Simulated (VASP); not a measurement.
# AgCl: relaxed cell and band gap, by functional

AgCl, Fm-3m (no. 225), 2 atoms in the cell.

| Functional | Volume (Å³/atom) | Change from the starting volume (fraction) | Gap, path and mesh (eV) |
|---|---|---|---|
| tau-HCTH (libxc) | 23.41 | 0.144 | 1.61 |
| revM06-L (libxc) | 22.31 | 0.091 | 1.72 |
| PKZB (libxc) | 22.56 | 0.103 | 1.27 |
| HLE17 (libxc) | 21.38 | 0.045 | 2.83 |

## Input of the first row

INCAR.step1:
```
SYSTEM = AgCl
ALGO = Normal
EDIFF = 1E-5
ENCUT = 600
GGA = PE
GGA_COMPAT = .False.
ISIF = 2
ISMEAR = 0
KPAR = 2
LASPH = .True.
LCHARG = .False.
LREAL = .False.
LWAVE = .True.
NELM = 150
PREC = Accurate
SIGMA = 0.02
```

INCAR.step2:
```
SYSTEM = AgCl
ALGO = Normal
EDIFF = 1E-7
EDIFFG = -0.005
ENCUT = 600
GGA_COMPAT = .False.
IBRION = 2
ISIF = 3
ISMEAR = 0
ISTART = 1
KPAR = 2
LASPH = .True.
LCHARG = .False.
LIBXC1 = MGGA_X_TAU_HCTH
LIBXC2 = GGA_C_TAU_HCTH
LMIXTAU = .True.
LREAL = .False.
LWAVE = .False.
METAGGA = LIBXC
NELM = 150
NSW = 60
PREC = Accurate
SIGMA = 0.02
```

INCAR.step3, as INCAR.step2 but for:
```
- ISTART = 1
- NSW = 60
+ NSW = 40
```

INCAR.step4, as INCAR.step3 but for:
```
- EDIFFG = -0.005
- IBRION = 2
- ISIF = 3
- NSW = 40
+ ISIF = 2
+ NBANDS = 16
```

KPOINTS:
```
k-points
0
Gamma
  7 7 7
```

KPOINTS_OPT:
```
path GXWKGLUWLK,UX
8
line-mode
reciprocal
 0.0000000000  0.0000000000  0.0000000000  G
 0.5000000000  0.0000000000  0.5000000000  X

 0.5000000000  0.0000000000  0.5000000000  X
 0.5000000000  0.2500000000  0.7500000000  W

 0.5000000000  0.2500000000  0.7500000000  W
 0.3750000000  0.3750000000  0.7500000000  K

 0.3750000000  0.3750000000  0.7500000000  K
 0.0000000000  0.0000000000  0.0000000000  G

 0.0000000000  0.0000000000  0.0000000000  G
 0.5000000000  0.5000000000  0.5000000000  L

 0.5000000000  0.5000000000  0.5000000000  L
 0.6250000000  0.2500000000  0.6250000000  U

 0.6250000000  0.2500000000  0.6250000000  U
 0.5000000000  0.2500000000  0.7500000000  W

 0.5000000000  0.2500000000  0.7500000000  W
 0.5000000000  0.5000000000  0.5000000000  L

 0.5000000000  0.5000000000  0.5000000000  L
 0.3750000000  0.3750000000  0.7500000000  K

 0.6250000000  0.2500000000  0.6250000000  U
 0.5000000000  0.0000000000  0.5000000000  X
```

POSCAR.step1:
```
AgCl
1.0
    0.0000000000      2.7350000000      2.7350000000
    2.7350000000      0.0000000000      2.7350000000
    2.7350000000      2.7350000000      0.0000000000
Ag Cl
1 1
Direct
    0.0000000000      0.0000000000      0.0000000000
    0.5000000000      0.5000000000      0.5000000000
```

Commands (each step's output is kept before the next begins):
```
cat potpaw_PBE.64/Ag/POTCAR potpaw_PBE.64/Cl/POTCAR > POTCAR
cp INCAR.step1 INCAR
cp POSCAR.step1 POSCAR
mpirun -np 2 vasp_std > vasp.out
cp INCAR.step2 INCAR
mpirun -np 2 vasp_std > vasp.out
cp CONTCAR POSCAR
rm WAVECAR CHG
cp INCAR.step3 INCAR
mpirun -np 2 vasp_std > vasp.out
cp CONTCAR POSCAR
rm WAVECAR CHG
cp INCAR.step4 INCAR
mpirun -np 2 vasp_std > vasp.out
```

Changes of the last row against the first:
```
(steps 2 and 3 and 4)
- LIBXC1 = MGGA_X_TAU_HCTH
- LIBXC2 = GGA_C_TAU_HCTH
+ LIBXC1 = MGGA_XC_HLE17
```

VASP 6.6.1 took 235 s on 2 cores (Intel Xeon Platinum 8559C (Emerald Rapids)), a shared host.
